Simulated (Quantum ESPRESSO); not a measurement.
# GaAs (F-43m): zone-centre phonons

Which modes does GaAs (F-43m) have at the zone centre?

Main program and level: Quantum ESPRESSO 7.5; DFT LDA, scalar-relativistic, plane waves, PseudoDojo norm-conserving pseudopotentials.

## (1) Starting point

It takes space group F-43m (No. 216, cubic). The conventional cell has a = 5.654 Å, b = 5.654 Å, c = 5.654 Å, α = 90.00°, β = 90.00°, γ = 90.00°. Ga has 4 As at 2.45 Å nearest. As has 4 Ga at 2.45 Å nearest. Farther neighbours are not listed.

## (2) A first look

Before anything dear is run, a loose run with smearing shows whether this is a metal and how far the cell is from rest.

probe.in reads:

```
&CONTROL
  calculation = 'scf'
  prefix      = 'x'
  outdir      = './tmp'
  pseudo_dir  = './pseudo'
  tprnfor     = .true.
  tstress     = .true.
  verbosity   = 'high'
/
&SYSTEM
  ibrav       = 2
  celldm(1)   = 10.68394459
  nat         = 2
  ntyp        = 2
  ecutwfc     = 88.0
  occupations = 'smearing'
  smearing    = 'gaussian'
  degauss     = 0.01
/
&ELECTRONS
  conv_thr         = 1.0d-07
  mixing_beta      = 0.7
  electron_maxstep = 100
/
ATOMIC_SPECIES
 Ga     69.7230  Ga.upf
 As     74.9216  As.upf
ATOMIC_POSITIONS crystal
 Ga     0.000000000   0.000000000   0.000000000
 As     0.250000000   0.250000000   0.250000000
K_POINTS automatic
 6 6 6 1 1 1
```

Launch:

```bash
$ OMP_NUM_THREADS=1 mpirun -n 4 pw.x -nk 4 -in probe.in > probe.out
```

Log:

```text
[banners, grids, parts of the stress and lines that vanish by symmetry left out]
Program PWSCF v.7.5
     bravais-lattice index     =            2
     lattice parameter (alat)  =      10.6839  a.u.
[...]
kinetic-energy cutoff     =      88.0000  Ry
     charge density cutoff     =     352.0000  Ry
     scf convergence threshold =      1.0E-07
[...]
Exchange-correlation= SLA  PW   NOGX NOGC
                           (   1   4   0   0   0   0   0)
[...]
24 Sym. Ops. (no inversion) found
[...]
(     0          1          0      )
                  (     0          0          1      )
[...]
(  0.0000000  1.0000000  0.0000000 )
                  (  0.0000000  0.0000000  1.0000000 )
[...]
(     1          0         -1      )
                  (     0          0         -1      )
[...]
(  0.0000000  1.0000000  0.0000000 )
[...]
(    -1          0          1      )
                  (    -1          0          0      )
[...]
(  0.0000000  0.0000000  1.0000000 )
                  (  0.0000000 -1.0000000  0.0000000 )
[...]
number of k points=    28  Gaussian smearing, width (Ry)=  0.0100
[...]
End of self-consistent calculation
[...]
the Fermi energy is     8.8846 ev
!    total energy              =    -364.72446880 Ry
[...]
convergence has been achieved in   6 iterations
[...]
atom    1 type  1   force =     0.00000000    0.00000000    0.00000000
     atom    2 type  2   force =     0.00000000    0.00000000    0.00000000
[...]
Total force =     0.000000     Total SCF correction =     0.000000
[...]
total   stress  (Ry/bohr**3)                   (kbar)     P=      -19.42
[...]
XML data file, charge density, pseudopotentials, collected wavefunctions

   JOB DONE.
```

Run time: 6.8 s. Hardware: 4 MPI ranks of Arm Neoverse V2, shared host; 27 s of CPU time.

This step gave:

- volume per atom: 22.59 Å³
- pressure: -1.942 GPa
- gap on the k-mesh: 1.019 eV

A gap of 1.0 eV opens on this mesh, so the crystal is taken as an insulator; the start stands at -1.9 GPa.

## (3) Relaxation

The relaxation runs at a cutoff a fifth above that of the response, since stress converges more slowly with the basis than frequencies do. Forces and stress are brought to rest with tight thresholds.

relax.in reads:

```
&CONTROL
  calculation   = 'vc-relax'
  prefix        = 'x'
  outdir        = './tmp'
  pseudo_dir    = './pseudo'
  tprnfor       = .true.
  tstress       = .true.
  forc_conv_thr = 2.0d-05
  etot_conv_thr = 1.0d-07
  nstep         = 40
/
&SYSTEM
  ibrav       = 2
  celldm(1)   = 10.68394459
  nat         = 2
  ntyp        = 2
  ecutwfc     = 106
  occupations = 'fixed'
  nbnd        = 16
/
&ELECTRONS
  conv_thr         = 1.0d-11
  mixing_beta      = 0.7
  electron_maxstep = 100
/
&IONS
/
&CELL
  press_conv_thr = 0.2
/
ATOMIC_SPECIES
 Ga     69.7230  Ga.upf
 As     74.9216  As.upf
ATOMIC_POSITIONS crystal
 Ga     0.000000000   0.000000000   0.000000000
 As     0.250000000   0.250000000   0.250000000
K_POINTS automatic
 8 8 8 1 1 1
```

Launch:

```bash
$ OMP_NUM_THREADS=1 mpirun -n 4 pw.x -nk 4 -in relax.in > relax.out
```

Log:

```text
[banners, grids, parts of the stress and lines that vanish by symmetry left out]
[banner, memory and clock lines left out]
Program PWSCF v.7.5

[...]
kinetic-energy cutoff     =     106.0000  Ry
     charge density cutoff     =     424.0000  Ry
     scf convergence threshold =      1.0E-11
[...]
energy convergence thresh.=      1.0E-07
     force convergence thresh. =      2.0E-05
     press convergence thresh. =      2.0E-01
     Exchange-correlation= SLA  PW   NOGX NOGC
                           (   1   4   0   0   0   0   0)
[...]
24 Sym. Ops. (no inversion) found
[...]
number of k points=    60
[...]
End of self-consistent calculation
[...]
highest occupied, lowest unoccupied level (ev):     8.4162    9.3627
!    total energy              =    -364.72455960 Ry
[...]
convergence has been achieved in  10 iterations
[...]
atom    1 type  1   force =     0.00000000    0.00000000    0.00000000
     atom    2 type  2   force =     0.00000000    0.00000000    0.00000000
     Total force =     0.000000     Total SCF correction =     0.000000
[...]
total   stress  (Ry/bohr**3)                   (kbar)     P=      -19.37
[...]
number of bfgs steps    =   0
[...]
CELL_PARAMETERS (alat= 10.68394459)
[...]
ATOMIC_POSITIONS (crystal)
Ga               0.0000000000        0.0000000000        0.0000000000
As               0.2500000000        0.2500000000        0.2500000000
[...]
New effective cutoffs (rho, wfc):  426.13  106.70
[...]
End of self-consistent calculation
[...]
highest occupied, lowest unoccupied level (ev):     8.5559    9.5313
!    total energy              =    -364.72488818 Ry
[...]
convergence has been achieved in   6 iterations
[...]
atom    1 type  1   force =     0.00000000   -0.00000000   -0.00000000
     atom    2 type  2   force =     0.00000000    0.00000000    0.00000000
     Total force =     0.000000     Total SCF correction =     0.000000
[...]
total   stress  (Ry/bohr**3)                   (kbar)     P=      -12.79
[...]
number of bfgs steps    =   1
[...]
CELL_PARAMETERS (alat= 10.68394459)
[...]
ATOMIC_POSITIONS (crystal)
Ga              -0.0000000000       -0.0000000000       -0.0000000000
As               0.2500000000        0.2500000000        0.2500000000
[...]
New effective cutoffs (rho, wfc):  430.38  107.76
[...]
End of self-consistent calculation
[...]
highest occupied, lowest unoccupied level (ev):     8.7691    9.7887
!    total energy              =    -364.72511890 Ry
[...]
convergence has been achieved in   8 iterations
[...]
atom    1 type  1   force =    -0.00000000   -0.00000000    0.00000000
     atom    2 type  2   force =     0.00000000    0.00000000   -0.00000000
     Total force =     0.000000     Total SCF correction =     0.000000
[...]
total   stress  (Ry/bohr**3)                   (kbar)     P=       -2.27
[...]
number of bfgs steps    =   2
[...]
CELL_PARAMETERS (alat= 10.68394459)
[...]
ATOMIC_POSITIONS (crystal)
[...]
New effective cutoffs (rho, wfc):  431.30  107.99
[...]
End of self-consistent calculation
[...]
highest occupied, lowest unoccupied level (ev):     8.8152    9.8443
!    total energy              =    -364.72512598 Ry
[...]
convergence has been achieved in   7 iterations
[...]
atom    1 type  1   force =     0.00000000    0.00000000   -0.00000000
     atom    2 type  2   force =     0.00000000    0.00000000    0.00000000
     Total force =     0.000000     Total SCF correction =     0.000000
[...]
total   stress  (Ry/bohr**3)                   (kbar)     P=        0.07
[...]
number of bfgs steps    =   3
[...]
CELL_PARAMETERS (alat= 10.68394459)
[...]
ATOMIC_POSITIONS (crystal)
[...]
New effective cutoffs (rho, wfc):  431.27  107.99
[...]
End of self-consistent calculation
[...]
highest occupied, lowest unoccupied level (ev):     8.8137    9.8425
!    total energy              =    -364.72512599 Ry
[...]
convergence has been achieved in   6 iterations
[...]
atom    1 type  1   force =    -0.00000000   -0.00000000    0.00000000
     atom    2 type  2   force =     0.00000000    0.00000000   -0.00000000
     Total force =     0.000000     Total SCF correction =     0.000000
[...]
total   stress  (Ry/bohr**3)                   (kbar)     P=       -0.00
[...]
bfgs converged in   5 scf cycles and   4 bfgs steps
[...]
End of BFGS Geometry Optimization
     Final enthalpy           =    -364.7251259884 Ry
     File ./tmp/x.bfgs deleted, as requested
[...]
CELL_PARAMETERS (alat= 10.68394459)
[...]
ATOMIC_POSITIONS (crystal)
Ga               0.0000000000       -0.0000000000       -0.0000000000
As               0.2500000000        0.2500000000        0.2500000000
[...]
Final scf calculation at the relaxed structure.
[...]
kinetic-energy cutoff     =     106.0000  Ry
     charge density cutoff     =     424.0000  Ry
     scf convergence threshold =      1.0E-13
[...]
press convergence thresh. =      2.0E-01
     Exchange-correlation= SLA  PW   NOGX NOGC
                           (   1   4   0   0   0   0   0)
[...]
24 Sym. Ops. (no inversion) found
[...]
number of k points=    60
[...]
c_bands:  1 eigenvalues not converged
     c_bands:  1 eigenvalues not converged
[...]
End of self-consistent calculation
[...]
highest occupied, lowest unoccupied level (ev):     8.8137    9.8425
!    total energy              =    -364.72511993 Ry
[...]
convergence has been achieved in  11 iterations
[...]
atom    1 type  1   force =    -0.00000000   -0.00000000    0.00000000
     atom    2 type  2   force =     0.00000000    0.00000000   -0.00000000
     Total force =     0.000000     Total SCF correction =     0.000000
[...]
total   stress  (Ry/bohr**3)                   (kbar)     P=        0.02
[...]
XML data file, charge density, pseudopotentials, collected wavefunctions
```

The job ended after 2 min (4 MPI ranks; 8 min of CPU time).

The steps of the relaxation:

```
step  energy less that of the first step (eV)  largest force (eV/Å)  pressure (GPa)  volume (Å³)
   1                                   0.0000                0.0000           -1.94        45.18
   2                                  -0.0045                0.0000           -1.28        44.73
   3                                  -0.0076                0.0000           -0.23        44.07
   4                                  -0.0077                0.0000            0.01        43.93
   5                                  -0.0077                0.0000            0.00        43.94
   6                                  -0.0076                0.0000            0.00        43.94
```

| conventional cell, symmetrised | before | after | change |
| --- | --- | --- | --- |
| a (Å) | 5.654 | 5.601 | -0.9 % |
| b (Å) | 5.654 | 5.601 | -0.9 % |
| c (Å) | 5.654 | 5.601 | -0.9 % |
| volume (Å³/atom) | 22.59 | 21.97 | -2.7 % |

Final coordinates:

```cif
data_structure
_symmetry_space_group_name_H-M 'P 1'
_symmetry_Int_Tables_number 1
_cell_length_a 3.9608
_cell_length_b 3.9608
_cell_length_c 3.9608
_cell_angle_alpha 60.000
_cell_angle_beta 60.000
_cell_angle_gamma 60.000
_cell_volume 43.94
loop_
_atom_site_label
_atom_site_type_symbol
_atom_site_fract_x
_atom_site_fract_y
_atom_site_fract_z
_atom_site_occupancy
Ga1 Ga 0.00000 0.00000 0.00000 1
As2 As 0.25000 0.25000 0.25000 1
```

The last row of the table of steps is pw.x's closing run on a basis chosen anew for the final cell, so its energy can jump.

This step gave:

| Item | Value |
| --- | --- |
| volume per atom | 21.97 Å³ |
| pressure | 0.002 GPa |
| gap on the k-mesh | 1.029 eV |

The volume changes by -2.7 % from the cell with which this run began.

## (4) Ground state

The response is built on this ground state, so it is converged far tighter than an energy would need. With a gap, occupations are fixed, which also allows the response to an electric field.

scf.in reads:

```
&CONTROL
  calculation = 'scf'
  prefix      = 'x'
  outdir      = './tmp'
  pseudo_dir  = './pseudo'
  tprnfor     = .true.
  tstress     = .true.
/
&SYSTEM
  ibrav       = 2
  celldm(1)   = 10.58515178
  nat         = 2
  ntyp        = 2
  ecutwfc     = 88.0
  occupations = 'fixed'
  nbnd        = 16
/
&ELECTRONS
  conv_thr         = 1.0d-12
  mixing_beta      = 0.7
  electron_maxstep = 100
/
ATOMIC_SPECIES
 Ga     69.7230  Ga.upf
 As     74.9216  As.upf
ATOMIC_POSITIONS crystal
 Ga     0.000000000   0.000000000   0.000000000
 As     0.250000000   0.250000000   0.250000000
K_POINTS automatic
 8 8 8 1 1 1
```

Launch:

```bash
$ OMP_NUM_THREADS=1 mpirun -n 4 pw.x -nk 4 -in scf.in > scf.out
```

Log:

```text
[banners, grids, parts of the stress and lines that vanish by symmetry left out]
[banner, memory and clock lines left out]
Program PWSCF v.7.5

[...]
kinetic-energy cutoff     =      88.0000  Ry
     charge density cutoff     =     352.0000  Ry
     scf convergence threshold =      1.0E-12
[...]
Exchange-correlation= SLA  PW   NOGX NOGC
                           (   1   4   0   0   0   0   0)
[...]
24 Sym. Ops. (no inversion) found
[...]
number of k points=    60
[...]
End of self-consistent calculation
[...]
highest occupied, lowest unoccupied level (ev):     8.8138    9.8426
!    total energy              =    -364.72504819 Ry
[...]
convergence has been achieved in  10 iterations
[...]
atom    1 type  1   force =     0.00000000    0.00000000    0.00000000
     atom    2 type  2   force =     0.00000000    0.00000000    0.00000000
     Total force =     0.000000     Total SCF correction =     0.000000
[...]
total   stress  (Ry/bohr**3)                   (kbar)     P=       -0.01
[...]
XML data file, charge density, pseudopotentials, collected wavefunctions
```

It took 18 s on 4 MPI ranks.

Read from the output:

* pressure: -0.001 GPa

The cell stands at -0.001 GPa, close enough for phonons.

(Continued in part 2 of 3.)

[Host names and launcher messages were left out of these logs when they were recorded.]

[Logs are printed without paths, hosts, clocks, repeated set-up lines and the standing remarks that a program may print on its own settings, such as how far it seeks lower states.]

[Hosts, paths, dates, database ids (printed as entryN), source tags and the programs' standing remarks are cut or masked in the printed files.]
